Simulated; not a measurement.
## AlB2-type YbSi2

Level of theory: DFT, PBE, scalar-relativistic, no spin polarisation; plane waves to 420 eV with PAW datasets, 10×10×8 k-mesh, Gaussian smearing of 0.05 eV; PAW files: the program's generated set soft_2.

```
CELL_PARAMETERS angstrom
4.04521 0.00000 0.00000
-2.02261 3.50326 0.00000
0.00000 0.00000 3.93591
ATOMIC_POSITIONS crystal
Yb 0.00000 0.00000 0.00000
Si 0.33333 0.66667 0.50000
Si 0.66667 0.33333 0.50000
```

The compound is reported in the structure type of the start.

The cell is relaxed to zero pressure at this level.

The cell has space group P6/mmm (read at 0.01 Å). In it the stress is 0.00, 0.00, 0.00, 0.00, 0.00, 0.00 GPa and the largest force component 0.000 eV/Å. Each change below starts from this cell, without further relaxation. Stress is in GPa, positive in compression, in the order xx, yy, zz, yz, xz, xy; energies are counted from the cell above and are free energies with the smearing's entropy, which match forces and stress in a metal.

Task: One atom was moved along a Cartesian axis, and these forces appeared. Which atom, and about how far?
| atom | Fx (eV/Å) | Fy | Fz |
| --- | --- | --- | --- |
| Yb1 | 0.000 | 0.000 | 0.301 |
| Si2 | 0.000 | 0.000 | -0.188 |
| Si3 | 0.000 | 0.000 | -0.114 |

Result: Atom 2 (Si) is moved by 0.08 Å along z; the energy changes by 7.5 meV per cell.

Task: What happens when atom 1 (Yb) is moved by 0.08 Å along z?

Result: The energy changes by 24.1 meV per cell, and the force on it along the shift is -0.601 eV/Å (−F/u = 7.51 eV/Å²). Stress: 0.21, 0.21, 0.06, 0.00, 0.00, 0.00.
```tsv
atom	Fx (eV/Å)	Fy	Fz
Yb1	0.000	0.000	-0.601
Si2	0.000	0.000	0.301
Si3	0.000	0.000	0.301
```
In a harmonic crystal the energy would rise by −½F·u = ½ × 7.51 × 0.08² eV = 24.0 meV, which matches.

Task: What stress follows from an engineering strain of -2 % in xx, atoms carried along?

Result: 3.03, 1.99, 0.63, 0.00, 0.00, 0.00 GPa; the energy changes by 10.1 meV per cell.
```
atom  Fx (eV/Å)      Fy     Fz
 Yb1      0.000   0.000  0.000
 Si2      0.000   0.159  0.000
 Si3      0.000  -0.159  0.000
```
The change of the stress over the strain gives a clamped-atom stiffness of about 152 GPa for this component, a secant value that lies under the elastic constant in tension and over it in compression, by several per cent for each per cent of strain.
In a harmonic crystal the energy would rise by V(½Cε² − σ₀ε), with σ₀ the stress of the unstrained cell, = 10.6 meV, close to the run's value; the rest has the sign of the anharmonic part, which a secant stiffness overstates.

Task: A single strain component, atoms carried along, gave the stress 0.19, 0.06, 0.10, 0.00, -1.73, 0.00. Which component, and about how large?

Result: An engineering strain of 3 % in xz; the energy changes by 9.1 meV per cell.

Task: All atoms and the cell are disturbed at random:
```
CELL_PARAMETERS angstrom
4.04329 0.00716 0.00576
-2.01544 3.55111 -0.03311
0.00561 -0.03397 3.99621
ATOMIC_POSITIONS crystal
Yb 0.00079 0.98875 0.99973
Si 0.33075 0.66954 0.49730
Si 0.66846 0.34171 0.50297
```
Give the energy change, the stress and the forces.

Result: 26.4 meV per cell; stress -1.10, -2.05, -1.56, 0.81, -0.16, 0.01 GPa.
```tsv
atom	Fx (eV/Å)	Fy	Fz
Yb1	-0.164	0.239	0.031
Si2	0.129	0.151	-0.008
Si3	0.036	-0.390	-0.024
```

Task: All atoms and the cell are disturbed at random:
```
CELL_PARAMETERS angstrom
4.03407 -0.05712 -0.00469
-2.06650 3.54292 0.00734
-0.00457 0.00561 3.90752
ATOMIC_POSITIONS crystal
Yb 0.03721 0.00800 0.03352
Si 0.30845 0.69930 0.51251
Si 0.65434 0.29269 0.45397
```
Give the energy change, the stress and the forces.

Result: 778.3 meV per cell; stress 3.11, 14.11, 3.51, -0.46, 2.81, 3.89 GPa.
```
atom  Fx (eV/Å)      Fy      Fz
 Yb1     -1.358  -0.146  -1.544
 Si2      1.627  -3.061   0.887
 Si3     -0.269   3.207   0.656
```

Without a U the 4f levels of Yb lie too near the Fermi level, so their share of the states there, and what hangs on it, is overstated. Scalar-relativistic only: spin–orbit splittings of the heavy atoms' levels are missing. Spin polarisation wasn't allowed in this run, so with an open shell this may not be the ground state.

Run times: 7 timed runs behind this (PBE single point; inputs of 3 atoms) took 3.7 to 24 s of wall time each (median 6.6 s), on 2 threads of Arm Neoverse V2. Launch command: `dft run input.yaml --threads 2 --pin off --max-ram 2662MiB --backend cpu --events-out ev --progress --plain --runs-dir out`. The hosts were shared with other jobs. The program was a development build.
